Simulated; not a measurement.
Start of a relaxation of SiTe5:

```cif
data_structure
_symmetry_space_group_name_H-M 'P-62m'
_symmetry_Int_Tables_number 189
_cell_length_a 6.6068
_cell_length_b 6.6068
_cell_length_c 6.0717
_cell_angle_alpha 90.000
_cell_angle_beta 90.000
_cell_angle_gamma 120.000
_cell_volume 229.52
loop_
_atom_site_label
_atom_site_type_symbol
_atom_site_symmetry_multiplicity
_atom_site_Wyckoff_symbol
_atom_site_fract_x
_atom_site_fract_y
_atom_site_fract_z
_atom_site_occupancy
Si1 Si 1 b 0.00000 0.00000 0.50000 1
Te1 Te 2 d 0.66667 0.33333 0.50000 1
Te2 Te 3 f 0.31656 0.00000 0.00000 1
```

Computed with an electronic-structure code, DFT PBE, scalar-relativistic, plane waves, PAW. Cutoff 420 eV, Gaussian smearing, Γ-centred meshes. Cell and atoms relax first on a coarse mesh and then on a finer one. In between, the cell is made exact in the group found at 0.06 Å. In metals the finer mesh still leaves noise of several meV/atom or more. The steps can't lower the symmetry of their start. No spin polarisation.

A guess keeps its type if space group and coordination stay and the shape of the cell changes little (axis ratios within about 15 %, angles within 6°); the volume may change.

**Question.** Does this structure survive the relaxation?

**Answer.** It doesn't keep its type. The symmetry stays P-62m (No. 189). The volume per atom shrinks by 23.2 %, from 38.3 to 29.4 Å³. The shortest distance goes from 3.62 Å (Te–Te) to 2.88 Å (Si–Te). The ratio c/a of the conventional cell changes by a factor of 0.62. Counting neighbours within 15 % of an atom's shortest distance, the start has Si 12, Te 12 and the end Si 6, Te 6. In detail, at the end Si has 6 Te at 2.88 Å; around Te on a site of symmetry -6 lie 6 Te at 3.24 Å; Te on a site of symmetry m2m has 2 Si at 2.88 Å, 4 Te at 3.24 Å and 2 Te at 3.56 Å.

```cif
data_structure
_symmetry_space_group_name_H-M 'P-62m'
_symmetry_Int_Tables_number 189
_cell_length_a 7.1070
_cell_length_b 7.1070
_cell_length_c 4.0288
_cell_angle_alpha 90.000
_cell_angle_beta 90.000
_cell_angle_gamma 120.000
_cell_volume 176.23
loop_
_atom_site_label
_atom_site_type_symbol
_atom_site_symmetry_multiplicity
_atom_site_Wyckoff_symbol
_atom_site_fract_x
_atom_site_fract_y
_atom_site_fract_z
_atom_site_occupancy
Si1 Si 1 b 0.00000 0.00000 0.50000 1
Te1 Te 2 d 0.66667 0.33333 0.50000 1
Te2 Te 3 f 0.28959 0.00000 0.00000 1
```

Energies over the elements count from the elements' standard structures at the same level, with no fitted energy shifts.

**Question.** At what energy does it end?

**Answer.** +0.28 eV/atom. The separate elements lie lower, so it is unstable against them.

The last run used a 6×6×10 mesh (in the run's order of axes) for its 6-atom cell and Gaussian smearing of 0.10 eV. Spin–orbit coupling, which can matter for Te, is left out. The reference form of Te is held partly by dispersion forces, which this level lacks. A structure relaxed within its symmetry needn't be a true minimum. Another cell of SiTe5 relaxed alike, in P-6m2, lies 36 meV/atom lower, so this cell isn't the stable form at this level.

Wall time of the runs with 6 atoms in the input, where recorded: PBE single point, 9 s; PBE cell relaxation (4 runs), 89 s to 5.8 min each. They ran on one thread of Arm Neoverse V2. Launch command: `dft run input.yaml --threads 1 --pin off --max-ram 2560MiB --backend cpu --events-out ev --progress --plain --runs-dir out`. Each time covers all that its run computed. The hosts were shared with other jobs. The program was a development build.
